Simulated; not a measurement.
## Sn₂GeO₂: a bulk modulus from differences

The structure comes from a generated guess, relaxed at this level; another structure or a mixture of phases may lie lower.

The calculation used DFT PBE, scalar-relativistic, plane waves, PAW. Cutoff 420 eV, Γ-centred 12×12×12 mesh (5-atom cell), Gaussian smearing of 0.10 eV, no spin polarisation.

```xyz
5
Lattice="-1.8464 1.8464 6.4394 1.8464 -1.8464 6.4394 1.8464 1.8464 -6.4394" Properties=species:S:1:pos:R:3 pbc="T T T"
Sn    0.0000    0.0000    8.4262
Sn    0.0000    0.0000    4.4527
Ge    0.0000    0.0000    0.0000
O     1.8464    0.0000    3.2197
O     0.0000    1.8464    3.2197
```

The cell was set to several volumes, with shape and atoms relaxed at each where symmetry leaves them free. Pressure is positive in compression, and energies count from the lowest row. No row has a gap on its mesh.

| row | V (Å³/atom) | P (GPa) | ΔE (meV/atom) |
| --- | --- | --- | --- |
| 1 | 15.455 | 11.00 | 62.7 |
| 2 | 15.982 | ? | ? |
| 3 | 16.509 | 4.46 | 13.4 |
| 4 | 17.036 | 2.01 | 3.1 |
| 5 | 17.563 | 0.00 | 0.0 |
| 6 | 18.090 | -1.61 | 2.9 |
| 7 | 18.617 | -2.90 | 10.5 |
| 8 | 19.319 | -4.26 | 26.5 |

Question: Find B = −V·ΔP/ΔV from rows 4 and 6 and from rows 1 and 3, and from the two its slope B′ and its value B0 at zero pressure.

Answer: Rows 4 and 6 give −(17.036 + 18.090)/2 × (-1.61 − (2.01))/(18.090 − 17.036) = 60.3 GPa at a mean pressure of 0.20 GPa. Rows 1 and 3 give −(15.455 + 16.509)/2 × (4.46 − (11.00))/(16.509 − 15.455) = 99.2 GPa at a mean pressure of 7.73 GPa. So B′ = (99.2 − 60.3)/(7.73 − (0.20)) = 5.17 and B0 = 60.3 − 5.17 × (0.20) = 59.3 GPa. A third-order Birch–Murnaghan fit to all the energies gives B0 = 59.8 GPa and B′ = 5.9.

Question: Estimate the pressure and energy of row 2.

Answer: From row 5, V0 = 17.563 × (1 + (0.00)/59.3) = 17.563 Å³/atom. Murnaghan's form P = (B0/B′)·[(V0/V)^B′ − 1] gives (59.3/5.17) × [(17.563/15.982)^5.17 − 1] = 7.21 GPa; the computed pressure is 7.41 GPa, so the estimate is off by -0.20 GPa. The work of compression from row 3, with the mean of the two pressures, gives ΔE = 13.4 + (7.21 + 4.46)/2 × (16.509 − 15.982)/160.2 × 1000 = 32.6 meV/atom (1 eV/Å³ = 160.2 GPa); the computed value is 32.7 meV/atom.

All volumes keep the k mesh of the relaxed cell. With its atoms moved at random it went lower on a coarse mesh, which no converged run confirmed.

Wall time of the runs with 5 atoms in the input, where recorded: PBE cell relaxation (2 runs), 42 s to 3.1 min each; PBE fixed-volume relaxation (7 runs), 1.7 to 2.4 min each. They ran on one thread of Intel Xeon at 2.7 GHz. Launch command: `dft run input.yaml --threads 1 --pin off --max-ram 2560MiB --backend cpu --events-out ev --progress --plain --runs-dir out`. This isn't a like-for-like benchmark. The hosts were shared with other jobs. The program was a development build.
